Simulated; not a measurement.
MnSi:

```
Mn Si
1.0
     0.00000    2.52722    2.52722
     2.52722    0.00000    2.52722
     2.52722    2.52722    0.00000
Mn Si
1 1
Direct
  0.00000 0.00000 0.00000
  0.25000 0.25000 0.25000
```

The cell was built by a generator and needn't be a form met in nature.

- Program: an electronic-structure code
- Task: relaxation of cell and atoms
- Functional: PBEsol0
- Potentials or basis: built-in PAW
- Cutoff: 420 eV (not typed: the program's choice for these potentials)
- k mesh: 5 × 5 × 5
- Occupations: fermi-dirac, width 0.05 eV
- Spin: collinear spin, ferromagnetic start
- Starting moments: [4.0, 0.0] μB

At the start: volume 16.14 Å³/atom.

Where does the relaxation end?

It ends after 9 steps and the volume is 22.22 Å³/atom (+37.7 %); space group F-43m (No. 216, to 0.05 Å); moment 3.00 μB per cell.

Step by step:
```csv
step,energy change (eV),largest force (eV/Å),volume (Å³)
1,0.0000,0.0000,32.28
2,-0.5624,0.0000,35.73
3,-0.8799,0.0000,41.02
4,-0.9155,0.0000,43.37
5,-0.9165,0.0000,43.94
6,-0.9332,0.0000,43.94
7,-0.9338,0.0000,44.37
8,-0.9338,0.0000,44.44
9,-0.9340,0.0000,44.44
```

Final structure:
```
Mn Si
1.0
     0.00000    2.81130    2.81130
     2.81130    0.00000    2.81130
     2.81130    2.81130    0.00000
Mn Si
1 1
Cartesian
  0.0000 0.0000 0.0000
  1.4057 1.4057 1.4057
```

Caveat: the k mesh is coarse (spacing up to 0.43 Å⁻¹), so the values aren't converged, least of all with exact exchange; the magnetic or orbital state may not be the lowest; the volume moved by over 15 %; the plane-wave basis is chosen anew once the cell has moved, so the energies of steps on either side of that aren't comparable; the PAW data sets come from PBE, with cores solved anew for the run's functional, which leaves a small shift of forces and pressure.

Timing: a run of the PBEsol0 cell relaxation behind this (2 atoms in its input) took 3.6 min of wall time on 2 threads of Arm Neoverse V1, with a peak memory of 0.88 GiB. Launch command: `dft run input.yaml --threads 2 --pin off --max-ram 5632MiB --backend cpu --events-out ev --progress --plain --runs-dir out`. The host was shared, so the time is rough. The program was a development build.
